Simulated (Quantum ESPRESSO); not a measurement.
# 1T-SnS2 on 2H-WTe2, AA stacking: a series in the field along the normal, part 2 of 4

Aim: how the results for 1T-SnS2 on 2H-WTe2, AA stacking change with the field along the normal.

Quantum ESPRESSO 7.5; plane-wave DFT, PBE, GBRV ultrasoft pseudopotentials.

So far. Step 2 (Variable-cell relaxation of the reference):  The last row is no step: it is a fresh SCF in the final cell with a new plane-wave basis, +9 meV from the row before.

### 3. Self-consistent run, 0 V/Å

The self-consistent run of this member.

Level of this step: plane-wave DFT, PBE, GBRV ultrasoft pseudopotentials (Quantum ESPRESSO 7.5).

m0.scf.in reads:

```
&control
  prefix = 'm0.scf'
  outdir = './out'
  pseudo_dir = './pseudo'
  calculation = 'scf'
  tprnfor = .true.
  tefield = .true.
  dipfield = .true.
/
&system
  ibrav = 0
  nat = 6
  ntyp = 4
  ecutwfc = 40
  ecutrho = 200
  occupations = 'smearing'
  smearing = 'fd'
  degauss = 0.002
  edir = 3
  emaxpos = 0.97
  eopreg = 0.04
  eamp = 0.0
  nbnd = 32
/
&electrons
  conv_thr = 1e-09
  mixing_beta = 0.4
  electron_maxstep = 120
  mixing_mode = 'plain'
/
ATOMIC_SPECIES
  Te  127.6000  te_pbe_v1.uspp.F.UPF
  W   183.8400  w_pbe_v1.2.uspp.F.UPF
  S   32.0600  s_pbe_v1.4.uspp.F.UPF
  Sn  118.7100  sn_pbe_v1.4.uspp.F.UPF
CELL_PARAMETERS angstrom
  3.58736208900000 0.00000000000000 0.00000000000000
  -1.79368104400000 3.10674670100000 0.00000000000000
  0.00000000000000 0.00000000000000 25.99879868600000
ATOMIC_POSITIONS crystal
  Te  0.333333333300 0.666666666700 0.329004123600
  W   0.000000000000 0.000000000000 0.398385961500
  Te  0.333333333300 0.666666666700 0.467616531800
  S   0.666666666700 0.333333333300 0.585059439100
  Sn  0.000000000000 0.000000000000 0.643482538600
  S   0.333333333300 0.666666666700 0.701560936000
K_POINTS automatic
  12 12 1 0 0 0
```

Run with:

```
> OMP_NUM_THREADS=1 mpirun -n 4 pw.x -nk 4 -in m0.scf.in > m0.scf.out
```

What it wrote:

```text
[banner, memory and clock lines left out]
Program PWSCF v.7.5 starts
[citation notice left out]

[...]
bravais-lattice index     =            0
     lattice parameter (alat)  =       6.7791  a.u.
     unit-cell volume          =    1955.3790 (a.u.)^3
     number of atoms/cell      =            6
     number of atomic types    =            4
     number of electrons       =        52.00
     number of Kohn-Sham states=           32
     kinetic-energy cutoff     =      40.0000  Ry
     charge density cutoff     =     200.0000  Ry
     scf convergence threshold =      1.0E-09
     mixing beta               =       0.4000
     number of iterations used =            8  plain     mixing
     Exchange-correlation=  SLA  PW   PBX  PBC
                           (   1   4   3   4   0   0   0)

[...]
PseudoPot. # 1 for Te read from file:
     ./pseudo/te_pbe_v1.uspp.F.UPF
     Pseudo is Ultrasoft + core correction, Zval =  6.0
     Generated by new atomic code, or converted to UPF format
     Using radial grid of  891 points,  5 beta functions with:
                l(1) =   0
                l(2) =   0
                l(3) =   1
                l(4) =   1
                l(5) =   2
     Q(r) pseudized with  6 coefficients,  rinner =    1.800   1.800   1.800
                                                       1.800   1.800

     PseudoPot. # 2 for W  read from file:
     ./pseudo/w_pbe_v1.2.uspp.F.UPF
     Pseudo is Ultrasoft + core correction, Zval = 14.0
     Generated by new atomic code, or converted to UPF format
     Using radial grid of  923 points,  8 beta functions with:
                l(1) =   0
                l(2) =   0
                l(3) =   0
                l(4) =   1
                l(5) =   1
                l(6) =   2
                l(7) =   2
                l(8) =   3
     Q(r) pseudized with  6 coefficients,  rinner =    1.350   1.350   1.350
                                                       1.350   1.350   1.350
                                                       1.350

     PseudoPot. # 3 for S  read from file:
     ./pseudo/s_pbe_v1.4.uspp.F.UPF
     Pseudo is Ultrasoft + core correction, Zval =  6.0
     Generated by new atomic code, or converted to UPF format
     Using radial grid of  907 points,  6 beta functions with:
                l(1) =   0
                l(2) =   0
                l(3) =   1
                l(4) =   1
                l(5) =   2
                l(6) =   2
     Q(r) pseudized with  8 coefficients,  rinner =    1.300   1.300   1.300
                                                       1.300   1.300

     PseudoPot. # 4 for Sn read from file:
     ./pseudo/sn_pbe_v1.4.uspp.F.UPF
     Pseudo is Ultrasoft + core correction, Zval = 14.0
     Generated by new atomic code, or converted to UPF format
     Using radial grid of  891 points,  6 beta functions with:
                l(1) =   0
                l(2) =   0
                l(3) =   1
                l(4) =   1
                l(5) =   2
                l(6) =   2
     Q(r) pseudized with  8 coefficients,  rinner =    1.350   1.350   1.350
                                                       1.350   1.350

     atomic species   valence    mass     pseudopotential
     Te                6.00   127.60000     Te( 1.00)
     W                14.00   183.84000     W ( 1.00)
     S                 6.00    32.06000     S ( 1.00)
     Sn               14.00   118.71000     Sn( 1.00)

     No symmetry found

[...]
number of k points=    74  Fermi-Dirac smearing, width (Ry)=  0.0020
[...]
Dense  grid:    93401 G-vectors     FFT dimensions: (  32,  32, 225)

     Smooth grid:    66983 G-vectors     FFT dimensions: (  27,  27, 200)

     Initial potential from superposition of free atoms

     starting charge      50.8991, renormalised to      52.0000

     negative rho (up, down):  6.173E-02 0.000E+00

     Adding external electric field

     Computed dipole along edir(3) :
        Dipole                5.5351 Ry au,         14.0689 Debye
        Dipole field          0.0356 Ry au,

        Potential amp.       -3.3555 Ry
        Total length         47.1654 bohr

     Starting wfcs are   38 randomized atomic wfcs

     per-process dynamical memory:   159.5 Mb

     Self-consistent Calculation

     iteration #  1     ecut=    40.00 Ry     beta= 0.40
     Davidson diagonalization with overlap
     ethr =  1.00E-02,  avg # of iterations = 12.6

     negative rho (up, down):  5.973E-02 0.000E+00

     Adding external electric field

     Computed dipole along edir(3) :
        Dipole             -120.4835 Ry au,       -306.2386 Debye
        Dipole field         -0.7743 Ry au,

        Potential amp.       73.0399 Ry
        Total length         47.1654 bohr

     total energy              =     421.36347006 Ry
     estimated scf accuracy    <    1378.73254127 Ry

     iteration #  2     ecut=    40.00 Ry     beta= 0.40
[...]
c_bands:  4 eigenvalues not converged
     c_bands:  1 eigenvalues not converged
     c_bands:  4 eigenvalues not converged
     c_bands:  1 eigenvalues not converged
     c_bands:  2 eigenvalues not converged
     c_bands:  5 eigenvalues not converged
[...]
negative rho (up, down):  5.313E-02 0.000E+00

[...]
Dipole              -28.6654 Ry au,        -72.8601 Debye
[...]
total energy              =    -313.09002500 Ry
     estimated scf accuracy    <    9067.95945799 Ry

     iteration #  3     ecut=    40.00 Ry     beta= 0.40
[...]
negative rho (up, down):  5.631E-02 0.000E+00

[...]
Dipole              -22.9895 Ry au,        -58.4335 Debye
[...]
total energy              =    -555.87676354 Ry
     estimated scf accuracy    <    2849.96868032 Ry

     iteration #  4     ecut=    40.00 Ry     beta= 0.40
[...]
c_bands:  1 eigenvalues not converged
[...]
negative rho (up, down):  6.068E-02 0.000E+00

[...]
Dipole              -17.8338 Ry au,        -45.3291 Debye
[...]
total energy              =    -398.92299127 Ry
     estimated scf accuracy    <    1889.56547680 Ry

     iteration #  5     ecut=    40.00 Ry     beta= 0.40
[...]
c_bands:  3 eigenvalues not converged
     c_bands:  1 eigenvalues not converged
     c_bands:  2 eigenvalues not converged
     c_bands:  3 eigenvalues not converged
     c_bands:  2 eigenvalues not converged
     c_bands:  1 eigenvalues not converged
     c_bands:  1 eigenvalues not converged
     c_bands:  2 eigenvalues not converged
     c_bands:  1 eigenvalues not converged
     c_bands:  1 eigenvalues not converged
     c_bands:  1 eigenvalues not converged
[...]
negative rho (up, down):  5.834E-02 0.000E+00

[...]
Dipole              -17.1313 Ry au,        -43.5435 Debye
[...]
total energy              =    -429.33537560 Ry
     estimated scf accuracy    <     271.33180579 Ry

     iteration #  6     ecut=    40.00 Ry     beta= 0.40
[...]
c_bands:  1 eigenvalues not converged
     c_bands:  1 eigenvalues not converged
     c_bands:  1 eigenvalues not converged
     c_bands:  1 eigenvalues not converged
     c_bands:  1 eigenvalues not converged
     c_bands:  1 eigenvalues not converged
[...]
negative rho (up, down):  6.010E-02 0.000E+00

[...]
Dipole              -14.5355 Ry au,        -36.9455 Debye
[...]
total energy              =    -434.82542314 Ry
     estimated scf accuracy    <    2348.57233977 Ry

[...]
iteration # 30     ecut=    40.00 Ry     beta= 0.40
[...]
negative rho (up, down):  6.365E-02 0.000E+00

[...]
Dipole               -0.0441 Ry au,         -0.1120 Debye
[...]
total energy              =    -419.65091295 Ry
     estimated scf accuracy    <       0.00000002 Ry

     iteration # 31     ecut=    40.00 Ry     beta= 0.40
[...]
negative rho (up, down):  6.365E-02 0.000E+00

[...]
Dipole               -0.0441 Ry au,         -0.1120 Debye
[...]
total energy              =    -419.65091296 Ry
     estimated scf accuracy    <       0.00000001 Ry

     iteration # 32     ecut=    40.00 Ry     beta= 0.40
[...]
negative rho (up, down):  6.365E-02 0.000E+00

[...]
Dipole               -0.0441 Ry au,         -0.1120 Debye
[...]
total energy              =    -419.65091296 Ry
     estimated scf accuracy    <          3.7E-09 Ry

     iteration # 33     ecut=    40.00 Ry     beta= 0.40
[...]
negative rho (up, down):  6.365E-02 0.000E+00

[...]
Dipole               -0.0443 Ry au,         -0.1125 Debye
[...]
End of self-consistent calculation

          k = 0.0000 0.0000 0.0000 (  8355 PWs)   bands (ev):

   -71.9487 -36.1288 -36.1134 -36.1134 -20.2958 -20.2958 -20.2402 -20.2114
   -20.2114 -13.1780 -11.4614 -10.8425  -9.6746  -4.8232  -3.3831  -0.8990
     0.1293   0.1293   0.2099   0.2099   0.5128   0.5128   0.5898   1.1204
     1.1204   1.7851   3.4354   4.5957   5.0209   5.0209   5.2790   5.2790

          k = 0.0000 0.0962 0.0000 (  8309 PWs)   bands (ev):

   -71.9485 -36.1274 -36.1191 -36.1146 -20.2999 -20.2903 -20.2365 -20.2156
   -20.2117 -13.0966 -11.3963 -10.7472  -9.6128  -4.8081  -3.2890  -0.8935
    -0.4666  -0.0929  -0.0624   0.1408   0.2853   0.4258   0.5617   0.9771
     1.2105   1.7975   3.5979   4.7077   4.8480   5.0188   5.0903   5.1487

[...]
the Fermi energy is     2.1460 ev

!    total energy              =    -419.65091296 Ry
     estimated scf accuracy    <          8.1E-10 Ry
     smearing contrib. (-TS)   =      -0.00009094 Ry
     internal energy E=F+TS    =    -419.65082201 Ry

     The total energy is F=E-TS. E is the sum of the following terms:
     one-electron contribution =   -2235.33318117 Ry
     hartree contribution      =    1129.07627460 Ry
     xc contribution           =    -130.16138271 Ry
     ewald contribution        =     816.76745469 Ry
     electric field correction =       0.00001258 Ry

     convergence has been achieved in  33 iterations

     negative rho (up, down):  6.365E-02 0.000E+00

     Forces acting on atoms (cartesian axes, Ry/au):

     atom    1 type  1   force =     0.00000040    0.00000033   -0.00529112
     atom    2 type  2   force =     0.00000024    0.00000019   -0.00170785
     atom    3 type  1   force =     0.00000036    0.00000036   -0.00002752
     atom    4 type  3   force =     0.00000021    0.00000026    0.00076091
     atom    5 type  4   force =    -0.00000158   -0.00000143    0.00283148
     atom    6 type  3   force =     0.00000037    0.00000029    0.00343410

     Total force =     0.007163     Total SCF correction =     0.000152

[...]
```

Elapsed: 12 min, on 4 MPI ranks of Arm Neoverse V1, shared host; peak memory 1.3 GiB; 48 min of CPU time.

This step gave:

```
free energy                          : -5709.6415 eV
energy at zero smearing              : -5709.6409 eV
Fermi energy                         : 2.146 eV
dipole along the normal              : -0.02342 e·Å
valence top, on the run's zero       : 2.133 eV
conduction bottom, on the run's zero : 2.177 eV
gap by band count                    : 0.04390 eV
```

### 4. Electrostatic potential, 0 V/Å

plot_num = 11 writes the bare and Hartree potential, from which vacuum levels or, in a crystal, the mean potential are read.

m0.pot.in reads:

```
&inputpp
  prefix = 'm0.scf'
  outdir = './out'
  filplot = 'm0.pot.dat'
  plot_num = 11
/
```

Run with:

```
> OMP_NUM_THREADS=1 mpirun -n 4 pp.x -in m0.pot.in > m0.pot.out
```

What it wrote:

```text
[banner, memory and clock lines left out]
Program POST-PROC v.7.5 starts

          URL

     ./out/m0.scf.save/

     IMPORTANT: XC functional enforced from input :
     Exchange-correlation= PBE
                           (   1   4   3   4   0   0   0)
     Any further DFT definition will be discarded
     Please, verify this is what you really want

     negative rho (up, down):  6.365E-02 0.000E+00

     Adding external electric field

     Computed dipole along edir(3) :
        Dipole               -0.0443 Ry au,         -0.1125 Debye
        Dipole field         -0.0003 Ry au,

        Potential amp.        0.0268 Ry
        Total length         47.1654 bohr

     Calling punch_plot, plot_num =  11

     Adding external electric field

     Computed dipole along edir(3) :
        Dipole               -0.0443 Ry au,         -0.1125 Debye
        Dipole field         -0.0003 Ry au,

        Potential amp.        0.0268 Ry
        Total length         47.1654 bohr

     Writing data to file  m0.pot.dat
     Message from routine chdens:
     namelist plot not found or invalid, exiting
```

Elapsed: 1.6 s, on 4 MPI ranks; peak memory 0.19 GiB; 6 s of CPU time.

This step gave:

- work function of the upper face: 5.040 eV
- slope of the potential above: 4.31e-5 eV/Å
- upper vacuum line continued to the top atoms, over the Fermi level: 5.039 eV
- work function of the lower face: 4.659 eV
- slope of the potential below: -9.46e-5 eV/Å
- lower vacuum line continued to the bottom atoms, over the Fermi level: 4.659 eV

Electrostatic potential energy of an electron, with the sawtooth; zero at the Fermi level. The potential energy, planar mean by z:

z (Å), potential energy, planar mean (eV) and a bar from the least value:
```
      0.0        4.8 ################
      0.5        4.7 ################
      1.0        4.7 ################
      1.5        4.7 ################
      2.0        4.7 ################
      2.5        4.7 ################
      3.0        4.7 ################
      3.5        4.7 ################
      4.0        4.7 ################
      4.5        4.7 ################
      5.0        4.7 ################
      5.5        4.6 ################
      6.0        4.6 ################
      6.5        4.4 ################
      7.0        3.8 ###############
      7.5        1.3 #############
      8.0        8.2 ###################
      8.5       20.8 ##############################
      9.0       11.2 #####################
      9.5       -3.9 ########
     10.0       -7.7 #####
     10.5       -8.8 ####
     11.0       -5.6 #######
     11.5        3.1 ##############
     12.0       19.6 #############################
     12.5       15.4 #########################
     13.0        1.4 #############
     13.5        3.1 ##############
     14.0        3.6 ###############
     14.5        0.4 ############
     15.0       -8.7 ####
     15.5       -9.2 ####
     16.0       -6.8 ######
     16.5      -13.2 
     17.0      -12.8 
     17.5       -6.6 ######
     18.0       -9.7 ###
     18.5       -7.9 #####
     19.0        1.2 #############
     19.5        4.2 ###############
     20.0        4.9 ################
     20.5        5.0 ################
     21.0        5.0 ################
     21.5        5.0 ################
     22.0        5.0 ################
     22.5        5.0 ################
     23.0        5.0 ################
     23.5        5.0 ################
     24.0        5.0 ################
     24.5        5.0 ################
     25.0        5.0 ################
     25.5        4.9 ################
```

(Part 2 of 4 ends here.)

[Logs are printed without paths, hosts, clocks, repeated set-up lines and the standing remarks that a program may print on its own settings, such as how far it seeks lower states.]

[Hosts, paths, dates, database ids (printed as entryN), source tags and the programs' standing remarks are cut or masked in the printed files.]

[Maps of the electrostatic potential energy from the unnamed code leave out the sawtooth potential of an applied field or a dipole correction, so their vacuum need not be flat; planar profiles and work functions include it.]
